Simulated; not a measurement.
## ZrB: convergence with ecutfock ratio

Crystal: ZrB.

```
Zr B
1.0
     3.30629    0.00000    0.00000
     0.00000    3.35484    0.00000
     0.00000    0.00000    2.94334
Zr B
1 1
Direct
  0.00000 0.50000 0.14302
  0.50000 0.00000 0.76847
```

The cell was built by a generator and needn't be a form met in nature.

| Property | Result |
| --- | --- |
| Program | unnamed code |
| Task | convergence study |
| Functional | PBE0 |
| Potentials or basis | JTH PAW |
| Cutoff | 990 eV |
| Density cutoff | 3960 eV |
| k mesh | 4 × 4 × 5 |
| Occupations | fermi-dirac, width 0.1 eV |
| Spin | no spin polarisation |

These are the settings of the first run; the series varies ecutfock ratio, with any setting tied to it.

Hardware: 2 threads of Arm Neoverse V2, with other jobs on the host.

```tsv
ecutfock ratio	energy less the tightest run, at zero smearing (meV/atom)	SCF cycles	CPU time (s)	peak memory (GiB)
1	0.00	35	74	1.8
2	0.00	36	110	2
3	0.00	35	120	2.2
4	0.00	35	120	2.2
```

Against the tightest run, the energy stays within 1 meV/atom from 1 on. The tightest run that finished is the yardstick and may itself not be fully converged.

Caveat, for the tightest run too: the k mesh is coarse (spacing up to 0.48 Å⁻¹), so the values aren't converged, least of all with exact exchange.
